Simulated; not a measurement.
**A strain series on LaP (zincblende): uniaxial along z, other directions held**

LaP (zincblende), relaxed with r2SCAN, then strained (uniaxial along z, other directions held; changes of length per length, axes as in the cell below) with the atoms relaxed again within the symmetry that is left. The symmetry is F-43m (No. 216, cubic); conventional cell a = 6.633 Å, 36.48 Å³ an atom. La has 4 P at 2.87 Å; P has 4 La at 2.87 Å. The cell comes from a prototype generator: it can be a known phase or a hypothetical one. Spin polarisation is off.

```yaml
crystal:
  lattice:
    - [0.00000, 3.31641, 3.31641]
    - [3.31641, 0.00000, 3.31641]
    - [3.31641, 3.31641, 0.00000]
  atoms:
    - { symbol: La, position: [0.00000, 0.00000, 0.00000] }
    - { symbol: P, position: [0.25000, 0.25000, 0.25000] }
```

Gaps are the least over each mesh (HSE06 4×4×4 when unstrained) and the special points, which keep their unstrained names; stress is the change from the unstrained cell, compression positive.

```csv
strain (%),"gap, HSE06 (eV)","edges, HSE06","stress along the strain, r2SCAN (GPa)","energy rise, r2SCAN (meV/atom)"
-2.04,2.022,W,–,–
0.0,2.107,W,0.00,0.0
+2.56,2.085,"(0.271, -1/2, -0.229)",-1.32,3.9
+4.0,2.070,"(0.286, -1/2, -0.214)",-2.08,9.4
```

Between zero and the nearest strains the slope of the HSE06 gap against strain is +0.042 eV per percent for negative and -0.009 for positive strain; it falls either way, as happens when edge states split or other valleys take over.

Spin-orbit coupling is left out.

Where an edge lies off the special points, it is a point of the mesh or the k point where a search put PBE's edge or least direct gap, reused for the other functionals, whose own edges may lie a little apart.

Coordinates of k points refer to the reciprocal vectors of the primitive cell of the runs.

The meshes of the hybrids are coarse, so their gaps aren't converged to the digits shown.

Wall-clock times with 2 atoms in the input: r2SCAN single point (3 runs), 2.1 to 5.3 s each; HSE06 single point (4 runs), 17 to 42 s each. They ran on 4 threads of Arm Neoverse N1 or Arm Neoverse V1 (where recorded). Launch command of the longest: `dft run input.yaml --threads 4 --pin off --max-ram 3686MiB --backend cpu --events-out ev --progress --plain --runs-dir out`. Each time covers all that its run computed. Some hosts were shared with other jobs. The program was a development build.
